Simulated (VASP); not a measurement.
**TlI in VASP: one cell, several levels of theory**

What does VASP give for TlI built on the CsCl prototype, under +0.5 % strain along z alone, the cell held fixed? Runs: PBE, r2SCAN. The results are then set beside those of the unnamed code for the same cell.

The runs shown are made with VASP 6.6.1. PAW datasets, plane waves. The values are computed, spin-unpolarised, and not measurements.

### 1 Starting point

The cell comes from an earlier relaxation with r2SCAN in another program, then strained, with the atoms relaxed again.

Space group P4/mmm (No. 123), tetragonal; conventional cell a = 4.244 Å, c = 4.265 Å, 38.41 Å³ an atom. Around Tl lie 8 I at 3.68 Å; around I lie 8 Tl at 3.68 Å.

Structure file:

```
CELL_PARAMETERS angstrom
4.24414 0.00000 0.00000
0.00000 4.24414 0.00000
0.00000 0.00000 4.26494
ATOMIC_POSITIONS crystal
Tl 0.00000 0.00000 0.00000
I 0.50000 0.50000 0.50000
```

### 2 PBE at this geometry

Input file INCAR:

```
ENCUT = 520.000000
SIGMA = 0.020000
EDIFF = 1.00e-07
GGA = PE
PREC = Accurate
IBRION = -1
ISIF = 2
ISMEAR = -1
NBANDS = 17
NELM = 120
NSW = 0
LASPH = .TRUE.
LCHARG = .FALSE.
LWAVE = .FALSE.
LREAL = .FALSE.
```

Input file KPOINTS:

```
KPOINTS created by Atomic Simulation Environment
0
Gamma
6 6 6
0 0 0
```

Input file KPOINTS_OPT:

```
special points
5
Reciprocal
0.0000000000 0.0000000000 0.0000000000 1
0.0000000000 0.5000000000 0.0000000000 1
0.5000000000 0.5000000000 0.0000000000 1
0.5000000000 0.5000000000 0.5000000000 1
0.1692710000 0.1692710000 0.1744790000 1
```

Input file POSCAR:

```
Tl I
 1.0000000000000000
     4.2441406491000002    0.0000000000000000    0.0000000000000000
     0.0000000000000000    4.2441406491000002    0.0000000000000000
     0.0000000000000000    0.0000000000000000    4.2649369383000000
 Tl  I
   1   1
Cartesian
  0.0000000000000000  0.0000000000000000  0.0000000000000000
  2.1220703245499997  2.1220703245499997  2.1324684691500000
```

The run uses the recommended PBE PAW datasets (20 valence electrons a neutral cell).

Started as:

```console
$ mpirun -np 1 vasp_std
```

Standard output, without the iteration lines:

```text
POSCAR found type information on POSCAR TlI
 POSCAR found :  2 types and       2 ions
 LDA part: xc-table for (Slater+PW92), standard interpolation
 POSCAR, INCAR and KPOINTS ok, starting setup
 FFT: planning ... GRIDC
 FFT: planning ... GRID_SOFT
 FFT: planning ... GRID
 WAVECAR not read
 entering main loop
 Start KPOINTS_OPT (optional k-point list driver)
k-point batch [1-5\5]
```

OSZICAR:

```text
N       E                     dE             d eps       ncg     rms          rms(c)
DAV:   1     0.922343389923E+02    0.92234E+02   -0.93016E+03  1376   0.996E+02
DAV:   2    -0.195722601157E+01   -0.94192E+02   -0.91322E+02  1690   0.209E+02
DAV:   3    -0.513548782825E+01   -0.31783E+01   -0.31691E+01  1584   0.336E+01
DAV:   4    -0.517729098064E+01   -0.41803E-01   -0.41799E-01  1949   0.401E+00
DAV:   5    -0.517757943073E+01   -0.28845E-03   -0.28845E-03  1710   0.270E-01    0.233E+00
DAV:   6    -0.502564085491E+01    0.15194E+00   -0.20766E-01  1447   0.216E+00    0.152E+00
DAV:   7    -0.500342970123E+01    0.22211E-01   -0.11381E-01  1476   0.145E+00    0.819E-01
DAV:   8    -0.500484102364E+01   -0.14113E-02   -0.14493E-02  1536   0.761E-01    0.149E-01
DAV:   9    -0.500456815276E+01    0.27287E-03   -0.13029E-03  1529   0.232E-01    0.480E-02
DAV:  10    -0.500464329391E+01   -0.75141E-04   -0.15568E-04  1666   0.603E-02    0.221E-02
DAV:  11    -0.500466923059E+01   -0.25937E-04   -0.37337E-05  1574   0.406E-02    0.124E-02
DAV:  12    -0.500466888895E+01    0.34164E-06   -0.23174E-06  1625   0.742E-03    0.528E-03
DAV:  13    -0.500466885813E+01    0.30811E-07   -0.36499E-07  1592   0.290E-03
   1 F= -.50046689E+01 E0= -.50046689E+01  d E =-.265266E-11
       N       E                     dE             ncg
DAV:   1     0.154649461633E+04   -0.20038E+04      170
DAV:   2     0.108801896205E+04   -0.45848E+03      212
DAV:   3     0.107157487420E+04   -0.16444E+02      209
DAV:   4     0.107137833271E+04   -0.19654E+00      241
DAV:   5     0.107137671263E+04   -0.16201E-02      234
DAV:   6     0.107137665638E+04   -0.56253E-04      250
DAV:   7     0.107137665419E+04   -0.21832E-05      209
DAV:   8     0.107137665410E+04   -0.91054E-07      186
```

The lines after F= are the extra pass for the points of KPOINTS_OPT, at fixed density; their E is not a total energy.

OUTCAR, selected sections:

```text
k-points           NKPTS =     40   k-points in BZ     NKDIM =     40   number of bands    NBANDS=     17

   NELECT =      20.0000    total number of electrons

   dimension x,y,z NGX =    32 NGY =   32 NGZ =   32
   dimension x,y,z NGXF=    64 NGYF=   64 NGZF=   64

  energy-cutoff  :      520.00
  volume of cell :       76.82
      direct lattice vectors                 reciprocal lattice vectors
     4.244140649  0.000000000  0.000000000     0.235618959  0.000000000  0.000000000
     0.000000000  4.244140649  0.000000000     0.000000000  0.235618959  0.000000000
     0.000000000  0.000000000  4.264936938     0.000000000  0.000000000  0.234470055

 k-points in reciprocal lattice and weights: KPOINTS created by Atomic Simulation Env
   0.00000000  0.00000000  0.00000000       0.005
   0.16666667  0.00000000  0.00000000       0.019
   0.33333333  0.00000000  0.00000000       0.019
   0.50000000  0.00000000  0.00000000       0.009
   0.16666667  0.16666667  0.00000000       0.019
   0.33333333  0.16666667  0.00000000       0.037
   0.50000000  0.16666667  0.00000000       0.019
   0.33333333  0.33333333  0.00000000       0.019
[... 32 more k-points ...]

 E-fermi :   3.4857

 k-point     1 :       0.0000    0.0000    0.0000
  band No.  band energies     occupation
      1      -8.5789      2.00000
      2      -7.2583      2.00000
      3      -7.2549      2.00000
      4      -7.1611      2.00000
      5      -7.1607      2.00000
      6      -7.1607      2.00000
      7      -1.4417      2.00000
      8       2.0987      2.00000
      9       2.1398      2.00000
     10       2.1398      2.00000
     11       8.8565      0.00000
     12       8.8856      0.00000
     13       9.3262      0.00000
     14       9.3567      0.00000
     15       9.3567      0.00000
     16      12.7330      0.00000
     17      14.5355      0.00000

 k-point     2 :       0.1667    0.0000    0.0000
  band No.  band energies     occupation
      1      -8.5054      2.00000
      2      -7.2545      2.00000
      3      -7.2380      2.00000
      4      -7.1695      2.00000
      5      -7.1693      2.00000
      6      -7.1600      2.00000
      7      -1.6763      2.00000
      8       2.1805      2.00000
      9       2.2241      2.00000
     10       2.2636      2.00000
     11       7.6943      0.00000
     12       8.9010      0.00000
     13       8.9436      0.00000
     14       9.0241      0.00000
     15      10.1904      0.00000
     16      13.9594      0.00000
     17      14.2831      0.00000

 k-point     3 :       0.3333    0.0000    0.0000
  band No.  band energies     occupation
      1      -8.3465      2.00000
      2      -7.2518      2.00000
      3      -7.2001      2.00000
      4      -7.1864      2.00000
      5      -7.1863      2.00000
      6      -7.1586      2.00000
      7      -2.1597      2.00000
      8       2.5063      2.00000
      9       2.5109      2.00000
     10       2.5418      2.00000
     11       5.8825      0.00000
     12       8.0859      0.00000
     13       8.1457      0.00000
     14       9.4567      0.00000
     15      12.5125      0.00000
     16      12.6389      0.00000
     17      14.7226      0.00000

 k-point     4 :       0.5000    0.0000    0.0000
  band No.  band energies     occupation
      1      -8.2602      2.00000
      2      -7.2505      2.00000
      3      -7.1949      2.00000
      4      -7.1948      2.00000
      5      -7.1817      2.00000
      6      -7.1579      2.00000
      7      -2.4044      2.00000
      8       2.6686      2.00000
      9       2.7013      2.00000
     10       2.8971      2.00000
     11       4.9505      0.00000
     12       7.6872      0.00000
     13       7.7539      0.00000
     14       9.8031      0.00000
     15      11.8828      0.00000
     16      14.7976      0.00000
     17      15.1101      0.00000

 k-point     5 :       0.1667    0.1667    0.0000
  band No.  band energies     occupation
      1      -8.4430      2.00000
      2      -7.2435      2.00000
      3      -7.2280      2.00000
      4      -7.1695      2.00000
      5      -7.1690      2.00000
      6      -7.1668      2.00000
      7      -1.7623      2.00000
      8       1.6052      2.00000
      9       2.3322      2.00000
     10       2.7552      2.00000
     11       7.0365      0.00000
     12       8.4015      0.00000
     13       8.6969      0.00000
     14       9.7312      0.00000
     15      10.8744      0.00000
     16      12.7234      0.00000
     17      13.2796      0.00000

 k-point     6 :       0.3333    0.1667    0.0000
  band No.  band energies     occupation
      1      -8.3126      2.00000
      2      -7.2382      2.00000
      3      -7.1917      2.00000
      4      -7.1845      2.00000
      5      -7.1658      2.00000
      6      -7.1625      2.00000
      7      -2.0288      2.00000
      8       1.5094      2.00000
      9       2.5709      2.00000
     10       2.7829      2.00000
     11       6.0177      0.00000
     12       7.9774      0.00000
     13       8.1971      0.00000
     14      10.1638      0.00000
     15      12.5411      0.00000
     16      12.8659      0.00000
     17      13.1063      0.00000

 k-point     7 :       0.5000    0.1667    0.0000
  band No.  band energies     occupation
      1      -8.2447      2.00000
      2      -7.2366      2.00000
      3      -7.1925      2.00000
      4      -7.1728      2.00000
      5      -7.1648      2.00000
      6      -7.1557      2.00000
      7      -2.2020      2.00000
      8       1.8618      2.00000
      9       2.3675      2.00000
     10       2.7046      2.00000
     11       5.7919      0.00000
     12       7.6005      0.00000
     13       7.9143      0.00000
     14      10.3290      0.00000
     15      12.8643      0.00000
     16      13.4653      0.00000
     17      13.7874      0.00000

[... the tables of k-points 8 to 40 left out ...]

  Total        0.2116872      0.2116872      0.1571025      0.0000000     -0.0000000      0.0000000
  in kB        4.4148212      4.4148212      3.2764344      0.0000000     -0.0000000      0.0000000
  external PRESSURE =       4.0353589 kB  Pullay stress =       0.0000000 kB

 POSITION                                       TOTAL-FORCE (eV/Angst)
 -----------------------------------------------------------------------------------
      0.00000      0.00000      0.00000         0.000000      0.000000      0.000000
      2.12207      2.12207      2.13247         0.000000      0.000000      0.000000
 -----------------------------------------------------------------------------------
    total drift:                               -0.000000      0.000000     -0.000000

  FREE ENERGIE OF THE ION-ELECTRON SYSTEM (eV)
  ---------------------------------------------------
  free  energy   TOTEN  =        -5.0046688581 eV

  energy  without entropy=       -5.0046688581  energy(sigma->0) =       -5.00466886
```

Hardware: 1 MPI rank of Intel Xeon Platinum 8488C, shared host.

The levels at the points of KPOINTS_OPT are read from vasprun.xml.

Near the gap, in eV above the top of the last filled band v; c is the band after it:

```tsv
point	v−1	v	c	c+1
Γ	-0.88	-0.88	5.84	5.87
X	-0.32	-0.12	1.93	4.67
M	-2.61	-0.20	4.66	4.66
R	-1.65	-1.64	1.73	1.73
```

PBE gives an indirect gap of 1.73 eV, from (0.17, 0.17, 0.17) to R; the least direct gap is 2.05 eV. Pressure: 0.40 GPa; the forces vanish within 0.01 eV/Å.

[end of part 1 of 2]

Wall times with 2 atoms in the input: PBE single point, 33 s; r2SCAN single point, 1.7 min. They ran on one MPI rank of Intel Xeon Platinum 8488C. Each time covers all that its run computed. The machines were shared with other jobs.
